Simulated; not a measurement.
MoS₂: settings compared

input.yaml:

```yaml
crystal:
  lattice:
    - [3.22265469, 0.0, 0.0]
    - [-1.61132784, 2.79090157, 0.0]
    - [0.0, 0.0, 11.74087564]
  atoms:
    - { symbol: Mo, position: [0.0, 0.0, 0.25] }
    - { symbol: Mo, position: [0.0, 0.0, 0.75] }
    - { symbol: S, position: [0.3333, 0.6667, 0.384] }
    - { symbol: S, position: [0.6666, 0.3333, 0.884] }
    - { symbol: S, position: [0.3333, 0.6667, 0.116] }
    - { symbol: S, position: [0.6667, 0.3334, 0.616] }
  symmetry: { tolerance: 0.0003 }
kpoints:
  mp_grid: { grid: [6, 6, 2], shift: [0, 0, 0] }
magnetization:
  spin_polarized: false
scf:
  occupations: { method: fermi_dirac, width: 0.0663 }
hamiltonian:
  pseudopotentials: { kind: paw }
  xc: r2scan
basis:
  ecutwfc: 500
output:
  forces: true
  stress: true
  eigenvalues: true
  write_density: true
  write_potential: true
  elf: true
  volumetric_format: npy
```

The command:

```bash
dft run input.yaml --threads 1 --pin off --max-ram 2560MiB --backend cpu --events-out ev --progress --plain --runs-dir out
```

Origin of the cell: a known structure type with other elements, at an estimated volume, so it need not be a known compound.

Output of this run (shortened):

```
SCF iter   1: F=—  HF=-13564.000733 eV  Δρ=1.11e-2  dr2=2.08e-1  dr2_τ=9.86e-2
SCF iter   2: F=—  HF=-13564.067596 eV  Δρ=5.28e-3  dr2=1.45e-2  dr2_τ=8.06e-3
SCF iter   3: F=—  HF=-13564.071791 eV  Δρ=3.11e-3  dr2=5.22e-3  dr2_τ=3.71e-4
SCF iter   4: F=—  HF=-13564.074812 eV  Δρ=1.09e-3  dr2=6.87e-4  dr2_τ=2.99e-5
SCF iter   5: F=—  HF=-13564.075185 eV  Δρ=1.70e-4  dr2=3.46e-5  dr2_τ=7.54e-7
SCF iter   6: F=—  HF=-13564.075193 eV  Δρ=2.59e-5  dr2=8.92e-7  dr2_τ=2.65e-8
SCF iter   7: F=-13564.075193 eV  HF=-13564.075193 eV  Δρ=3.84e-6  dr2=1.55e-8  dr2_τ=1.27e-9
SCF 1 converged in 7 iterations: F = -13564.075193 eV  dr2 = 1.55e-8
SCF converged after 7 iterations
Free energy (F): -13564.075193 eV
Harris-Foulkes:  -13564.075193 eV  (|F-HF|=4.15e-9)
Internal energy: -13564.074710 eV  (E = F + TS)
E sigma→0 (E₀):  -13564.074952 eV
Entropy (-TS):   -0.000483 eV (-0.080 meV/atom)
Fermi energy:    11.632286 eV
--- Per-component energies (eV) ---
  E_band       = -333.915466
  E_kinetic    = 1304.235027
  E_local      = -3521.523346  (includes V_loc(G=0)·N_el)
  E_nonlocal   = 396.816624
  E_hartree    = 1316.193988
  E_xc         = -723.499340
  E_vxc        = -889.186058  (∫ρ·V_xc dr)
  E_paw        = -8871.283609  (= ΣΔE_a)
  E_vpaw       = -307.805491  (= ΣTr[D̂ρ^β])
  E_aug_tail   = 0.000015  (compensation charges beyond the density's cutoff)
  E_vtau       = 51.155950  (kinetic-family band-sum trace: ∫τ·v_τ [+ j·A + Jᵃ·Aᵃ] dr)
  E_ewald      = -3464.132596
  E_core_change = -0.881474  (= ΣΔE_core)
  E_smearing   = -0.000483  (= −TS)
  Σ components = -13564.075193   (vs F -13564.075193, Δ=0.00e0)
--- Forces (eV/Å), atoms counted from 1 ---
  atom   1  Mo     0.000000     0.000000     0.000000
  atom   2  Mo    -0.000000    -0.000000    -0.000000
  atom   3  S     -0.000000    -0.000000    -0.895413
  atom   4  S     -0.000000     0.000000    -0.895413
  atom   5  S      0.000000    -0.000000     0.895413
  atom   6  S      0.000000     0.000000     0.895413
  max |Σ_I F_I| component: 4.63e-18 eV/Å
--- Stress (GPa, compression-positive) ---
       -3.921978      -0.000000       0.000000
       -0.000000      -3.921978      -0.000000
        0.000000      -0.000000      -2.890815
  P = ⅓ Tr σ = -3.5783 GPa (-35.783 kbar)
```

The same input was run again with these changes:

1. `scf.occupations.method` fermi_dirac → methfessel_paxton; `scf.occupations.width` 0.0663 → 0.05
2. `scf.occupations.method` fermi_dirac → methfessel_paxton; `scf.occupations.width` 0.0663 → 0.005; `basis.ecutwfc` 500 → "58.8 Ry"
3. `scf.lower_state_search` default → "off"
4. `hamiltonian.pseudopotentials` { kind: paw } → { kind: nc }

```tsv
run	end	SCF iterations	P (GPa)	max force component (eV/Å)	moment (μB)	ΔE(σ→0) (meV/atom)
base	converged	7	-3.58	0.895	–	0
1	converged	7	-3.58	0.895	–	-0.03
2	converged	7	-3.58	0.894	–	-1.53
3	converged	7	-3.58	0.895	–	0.00
4	converged	9	-2.99	0.830	–	–
```

Energies are compared only where functional, datasets, charge and starting cell are the same.

Run 4: the cutoff lies below the datasets' advice.

The base run ran for 9.5 s on 1 thread of Arm Neoverse V1, on a shared host, peak memory 0.57 GiB, from the program's own first density.
